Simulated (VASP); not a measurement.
Wanted: the native input for a VASP 6.6.1 run.

```yaml
Task: relaxation of cell and atoms
Functional: PBEsol0
Potentials_or_basis: VASP PAW PBE potentials, release 64 (Sn_d, S)
Cutoff: 600 eV
k_mesh: 4 × 4 × 4
Occupations: fermi-dirac, width 0.05 eV
Spin: no spin polarisation
Grid_for_exact_exchange_PRECFOCK: Fast
Exchange_at_q_=_0: default
Further_INCAR_settings: ALGO = Normal; EDIFF = 1e-06; IBRION = 2; EDIFFG = -0.01; NSW = 40; ISIF = 3
```

Crystal: SnS.

```
Sn S
1.0
     3.66318    0.00000    0.00000
     0.00000    3.66318    0.00000
     0.00000    0.00000    3.66318
Sn S
1 1
Direct
  0.00000 0.00000 0.00000
  0.50000 0.50000 0.50000
```

The cell was built by a generator and needn't be a form met in nature.

These files were run (other wordings do the same):

POSCAR

```
SnS
1.0
    3.6631762100      0.0000000000      0.0000000000
    0.0000000000      3.6631762100      0.0000000000
    0.0000000000      0.0000000000      3.6631762100
Sn S
1 1
Direct
    0.0000000000      0.0000000000      0.0000000000
    0.5000000000      0.5000000000      0.5000000000
```

INCAR.step1

```
SYSTEM = SnS
PREC = Accurate
ENCUT = 600
EDIFF = 1E-5
ISMEAR = -1
SIGMA = 0.05
LREAL = .FALSE.
LASPH = .TRUE.
NELM = 100
ALGO = Normal
LWAVE = .TRUE.
LCHARG = .FALSE.
GGA = PE
```

INCAR.step2

```
SYSTEM = SnS
PREC = Accurate
ENCUT = 600
EDIFF = 1E-6
ISMEAR = -1
SIGMA = 0.05
LREAL = .FALSE.
LASPH = .TRUE.
NELM = 100
ALGO = Normal
ISIF = 3
LWAVE = .FALSE.
LCHARG = .FALSE.
GGA = PS
LHFCALC = .TRUE.
AEXX = 0.25
PRECFOCK = Fast
IBRION = 2
NSW = 40
EDIFFG = -0.01
ISTART = 1
```

KPOINTS

```
regular mesh
0
G
  4 4 4
  0 0 0
```

Potentials or basis: VASP PAW PBE potentials, release 64 (Sn_d, S).

Run with:

```bash
$ cat potpaw_PBE.64/Sn_d/POTCAR potpaw_PBE.64/S/POTCAR > POTCAR
$ cp INCAR.step1 INCAR
$ mpirun -np 1 vasp_std > vasp.out
$ cp INCAR.step2 INCAR
$ mpirun -np 1 vasp_std > vasp.out
```

It gave:

The relaxed volume is 21.19 Å³/atom, the relaxed cell is a = 3.486 Å, b = 3.486 Å, c = 3.486 Å, α = 90.00°, β = 90.00°, γ = 90.00° and the space group after relaxing (to 0.05 Å) is Pm-3m (No. 221). The energy gained by relaxing is 99.8 meV/atom. The ionic steps are 3, the pressure after relaxing is 0.0 GPa and the band gap on the k mesh is none (metal or under the smearing width).

Caveat: the k mesh is coarse (spacing up to 0.43 Å⁻¹), so the values aren't converged, least of all with exact exchange; the PAW data sets were made with another functional, which shifts forces and pressure a little.

Wall time 4.3 min on 1 thread of Intel(R) Xeon(R) 6975P-C (Granite Rapids) (shared host), peak memory 0.18 GiB.
